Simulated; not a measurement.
# 5 guesses for Ge2As3 and where they end

These are results of DFT PBE, scalar-relativistic, plane waves, PAW, not measurements. All cells share a 420 eV cutoff and Γ-centred k meshes spaced at most about 0.3 Å⁻¹ (about 0.25 or finer for metals, 2π included). No spin polarisation in the final relaxations.

Each guess was relaxed in cell and atoms at zero pressure, within the symmetry of its start. All energies are static (0 K, no zero-point motion). Coordination counts As atoms around Ge (those within 1.25 times the shortest such distance or 1.15 times the sum of covalent radii, 1.27 where that leaves under three; a plus sign parts nearer from farther groups; the shortest distance is added where it exceeds 1.18 times the sum of covalent radii; a slash parts the counts of unlike sites).

| guess | made from | start group | V start (Å³/atom) | end group | V end (Å³/atom) | coordination at the end | gap on mesh (eV) | E over the lowest end (meV/atom) |
| --- | --- | --- | --- | --- | --- | --- | --- | --- |
| 1 | random cell | P6/mmm | 26.0 | P6/mmm | 28.7 | Ge 1 | 0 | 548 |
| 2 | Zr3Cd2 type | Pmmm | 29.4 | P4/mmm | 27.8 | Ge 4/8+8 from 3.6 Å | 0 | 493 |
| 3 | In2Se3 type | C2/m | 21.9 | C2/m | 20.4 | Ge 6 | 0 | 0 |
| 4 | random cell | P4/mmm | 25.4 | ? | ? | ? | ? | ? |
| 5 | Bi2Te3 type | R-3m | 22.5 | R-3m (tetradymite) | 20.3 | Ge 6 | 0 | 0 |

Guess 4 as it starts:

```cif
data_structure
_symmetry_space_group_name_H-M 'P4/mmm'
_symmetry_Int_Tables_number 123
_cell_length_a 3.8732
_cell_length_b 3.8732
_cell_length_c 8.4664
_cell_angle_alpha 90.000
_cell_angle_beta 90.000
_cell_angle_gamma 90.000
_cell_volume 127.01
loop_
_atom_site_label
_atom_site_type_symbol
_atom_site_symmetry_multiplicity
_atom_site_Wyckoff_symbol
_atom_site_fract_x
_atom_site_fract_y
_atom_site_fract_z
_atom_site_occupancy
Ge1 Ge 2 e 0.00000 0.50000 0.50000 1
As1 As 1 c 0.50000 0.50000 0.00000 1
As2 As 2 g 0.00000 0.00000 0.84202 1
```

Problem. Predict the end of this guess and its energy over the lowest end.

Solution. It ends in space group P4/mmm (No. 123), with a = 3.749 Å, c = 7.269 Å, 20.4 Å³/atom and no gap. It lies 281 meV/atom over the lowest end, above guess 5 and below guess 2. Counting As atoms around Ge, this end has Ge 4 from 2.9 Å and the lowest (guess 3) has Ge 6.

```cif
data_structure
_symmetry_space_group_name_H-M 'P4/mmm'
_symmetry_Int_Tables_number 123
_cell_length_a 3.7487
_cell_length_b 3.7487
_cell_length_c 7.2691
_cell_angle_alpha 90.000
_cell_angle_beta 90.000
_cell_angle_gamma 90.000
_cell_volume 102.15
loop_
_atom_site_label
_atom_site_type_symbol
_atom_site_symmetry_multiplicity
_atom_site_Wyckoff_symbol
_atom_site_fract_x
_atom_site_fract_y
_atom_site_fract_z
_atom_site_occupancy
Ge1 Ge 2 e 0.00000 0.50000 0.50000 1
As1 As 1 c 0.50000 0.50000 0.00000 1
As2 As 2 g 0.00000 0.00000 0.81288 1
```

Formation energies are uncorrected and refer to the elements' standard structures at the same level.

Problem. Is the lowest end bound against the elements?

Solution. No: its formation energy is +0.12 eV/atom. The separate elements lie lower, so it is unstable against them.

For metals, differences of a few meV/atom aren't resolved. No dispersion correction is applied, so the spacing and binding between layers, chains or molecules are poorly described (P6/mmm), and this can change margins and order among such cells. In C2/m, R-3m, P4/mmm at 20.4 Å³/atom, P4/mmm at 27.8 Å³/atom, P6/mmm an odd number of electrons in the primitive cell allows no gap without spin; a larger cell or a magnetic state could open one. A magnetic state wasn't ruled out in cells without spin, among them C2/m, R-3m, P4/mmm at 20.4 Å³/atom, P4/mmm at 27.8 Å³/atom, P6/mmm. The reference form of As is held partly by dispersion forces, which this level lacks. Cells relaxed within their symmetry can be saddle points. A lower structure may well exist outside this small set. Some candidate types were left out of the draw beforehand, so a known form may be missing.

Run times: 5 of the runs behind this (PBE cell relaxation; inputs of 5 atoms) took 81 s to 10 min of wall time each (median 96 s), on one thread of Intel Xeon 6975P-C (Granite Rapids). Launch command: `dft run input.yaml --threads 1 --pin off --max-ram 2560MiB --backend cpu --events-out ev --progress --plain --runs-dir out`. The hosts were shared, so the times are rough. The program was a development build.
